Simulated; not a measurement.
RbCrCl3: rattling a relaxed structure

The cell was found from a structure generator's guess, not taken from experiment.

Level of theory: DFT PBE, scalar-relativistic, plane waves, PAW. Cutoff 420 eV; k points 8×8×8 on the computed 5-atom cell (Γ-centred); Gaussian smearing, width 0.10 eV; collinear spin from starting moments 0.0 3.8 0.0 0.0 0.0 μB.

The cell below (5 atoms, space group Pm-3m (No. 221)) is relaxed within its symmetry.

```
CELL_PARAMETERS angstrom
5.01199 0.00000 0.00000
0.00000 5.01199 0.00000
0.00000 0.00000 5.01199
ATOMIC_POSITIONS crystal
Rb 0.50000 0.50000 0.50000
Cr 0.00000 0.00000 0.00000
Cl 0.50000 0.00000 0.00000
Cl 0.00000 0.50000 0.00000
Cl 0.00000 0.00000 0.50000
```

For the test a repeat of it with 10 atoms (edges 5.01, 5.01, 10.02 Å) was strained at random (σ = 1.5 % a component), the atoms were moved at random (σ = 0.10 Å), and all was relaxed again on a coarse 4×4×2 mesh (in the run’s order of axes) with 0.20 eV smearing, with no symmetry imposed.

No Hubbard U is applied to the open shell of Cr. The magnetic state reached may not be the lowest.

**Question.** Does it come back?

**Answer.** It returns, within 1 meV/atom of the unmoved cell on that mesh and with the same symmetry when read at 0.1 Å (P2 at 0.01 Å, so small strains and shifts remain). So it is stable against the distortions that fit this cell and that this random move excites. Modes that don't fit the cell aren't tested.

Wall-clock times, where recorded: PBE single point (10 atoms), 2.8 s; PBE cell relaxation (2 runs, 5 to 10 atoms), 3.6 to 25 s each. They ran on 4 threads of AMD EPYC 9R45 (Zen 5). Launch command: `dft run input.yaml --threads 4 --pin off --max-ram 8192MiB --backend cpu --events-out ev --progress --plain --runs-dir out`. This isn't a like-for-like benchmark. The hosts were shared with other jobs. The program was a development build.
